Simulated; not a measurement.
Computed with DFT PBE, scalar-relativistic, plane waves, PAW. All cells share a 420 eV cutoff and Γ-centred k meshes spaced at most about 0.3 Å⁻¹ (about 0.25 or finer for metals, 2π included). No spin polarisation in the final relaxations.

These are static total energies at zero pressure. All come from trial cells, and lower structures may exist.

Task: Order these relaxed structures of TlPb2 by energy, lowest first, with the energy over the lowest of them.
A.

```cif
data_structure
_symmetry_space_group_name_H-M 'P6/mmm'
_symmetry_Int_Tables_number 191
_cell_length_a 3.4147
_cell_length_b 3.4147
_cell_length_c 9.7763
_cell_angle_alpha 90.000
_cell_angle_beta 90.000
_cell_angle_gamma 120.000
_cell_volume 98.72
loop_
_atom_site_label
_atom_site_type_symbol
_atom_site_symmetry_multiplicity
_atom_site_Wyckoff_symbol
_atom_site_fract_x
_atom_site_fract_y
_atom_site_fract_z
_atom_site_occupancy
Tl1 Tl 1 b 0.00000 0.00000 0.50000 1
Pb1 Pb 2 e 0.00000 0.00000 0.16689 1
```

B.

```cif
data_structure
_symmetry_space_group_name_H-M 'R-3m:H'
_symmetry_Int_Tables_number 166
_cell_length_a 3.5492
_cell_length_b 3.5492
_cell_length_c 26.2547
_cell_angle_alpha 90.000
_cell_angle_beta 90.000
_cell_angle_gamma 120.000
_cell_volume 286.41
loop_
_atom_site_label
_atom_site_type_symbol
_atom_site_symmetry_multiplicity
_atom_site_Wyckoff_symbol
_atom_site_fract_x
_atom_site_fract_y
_atom_site_fract_z
_atom_site_occupancy
Tl1 Tl 3 a 0.00000 0.00000 0.00000 1
Pb1 Pb 6 c 0.33333 0.66667 0.88800 1
```

C.

```cif
data_structure
_symmetry_space_group_name_H-M 'P6/mmm'
_symmetry_Int_Tables_number 191
_cell_length_a 5.7121
_cell_length_b 5.7121
_cell_length_c 3.4052
_cell_angle_alpha 90.000
_cell_angle_beta 90.000
_cell_angle_gamma 120.000
_cell_volume 96.22
loop_
_atom_site_label
_atom_site_type_symbol
_atom_site_symmetry_multiplicity
_atom_site_Wyckoff_symbol
_atom_site_fract_x
_atom_site_fract_y
_atom_site_fract_z
_atom_site_occupancy
Tl1 Tl 1 a 0.00000 0.00000 0.00000 1
Pb1 Pb 2 d 0.33333 0.66667 0.50000 1
```

D.

```cif
data_structure
_symmetry_space_group_name_H-M 'Fd-3m:1'
_symmetry_Int_Tables_number 227
_cell_length_a 9.3701
_cell_length_b 9.3701
_cell_length_c 9.3701
_cell_angle_alpha 90.000
_cell_angle_beta 90.000
_cell_angle_gamma 90.000
_cell_volume 822.68
loop_
_atom_site_label
_atom_site_type_symbol
_atom_site_symmetry_multiplicity
_atom_site_Wyckoff_symbol
_atom_site_fract_x
_atom_site_fract_y
_atom_site_fract_z
_atom_site_occupancy
Tl1 Tl 8 b 0.00000 0.00000 0.50000 1
Pb1 Pb 16 c 0.12500 0.12500 0.12500 1
```

Result: B (0 meV/atom), C (28 meV/atom), D (58 meV/atom), A (118 meV/atom). Forms: B R-3m; C P6/mmm; D cubic Laves (C15) type, Fd-3m; A P6/mmm. Counting all near atoms (those within 1.25 times the shortest distance at each site; a plus sign parts nearer from farther groups): B has Tl 12, Pb 12; C has Tl 14, Pb 11; D has Tl 16, Pb 6+6; A has Tl 8, Pb 8.

These runs have no spin–orbit coupling, which can matter for Pb and Tl. Cells relaxed within their symmetry can be saddle points. Some candidate types were left out of the draw beforehand, so a known form may be missing.

Time and hardware: 4 of the runs behind this (PBE cell relaxation; inputs of 3 to 6 atoms) took 28 s to 3.8 min of wall time each, on one thread of Arm Neoverse V2. Launch command: `dft run input.yaml --threads 1 --pin off --max-ram 2560MiB --backend cpu --events-out ev --progress --plain --runs-dir out`. The hosts were shared, and the program was a development build.
